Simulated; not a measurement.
MnSe: frozen-core PAW against all-electron methods

```
Mn Se
1.0
     0.00000    2.99512    2.99512
     2.99512    0.00000    2.99512
     2.99512    2.99512    0.00000
Mn Se
1 1
Direct
  0.00000 0.00000 0.00000
  0.25000 0.25000 0.25000
```

Atom numbers follow the list: Mn1, Se2.

The cell was built from the zincblende type and relaxed in the same program; it needn't be a known or the stable phase. The listed cell was then made from it by scaling, straining or moving an atom.

Other magnetic orders may lie lower; this is the state that the run reached.

All numbers are computed: DFT, PBE, PAW with the program's default frozen-core files, scalar-relativistic; DFT, PBE, all-electron LAPW, scalar-relativistic.

For PAW: a Γ-centred 11×11×11 k mesh, Fermi–Dirac smearing of 0.05 eV, cutoff 420 eV, spin-polarised from start moments Mn1 4 μB. LAPW targets a basis error of 1 meV/atom. The runs share mesh, smearing and spin set-up. Plane-wave (PAW) pressures include the program's estimate of the Pulay term.

Stress and pressure are positive in compression.

The change that made this cell: volume scaled by 1.03.

PAW results:

```csv
quantity,PAW
pressure (GPa),-1.33
band gap (eV),0.173
moment of the cell (μB),4.992
```

(1) What does full-potential LAPW give for the same quantities?

Answers

(1) 
```json
{"quantity": "pressure (GPa)", "LAPW": "-1.31"}
{"quantity": "band gap (eV)", "LAPW": "0.175"}
{"quantity": "moment of the cell (μB)", "LAPW": "4.992"}
```

Time and hardware: of two timed runs behind this (inputs of 2 atoms), the shorter took 17 s of wall time and the longer 58 s, on one thread (processor not recorded). Launch command: `dft run input.yaml --threads 1 --pin off --max-ram 3072MiB --backend cpu --events-out ev --progress --plain --runs-dir out`. The program was a development build.
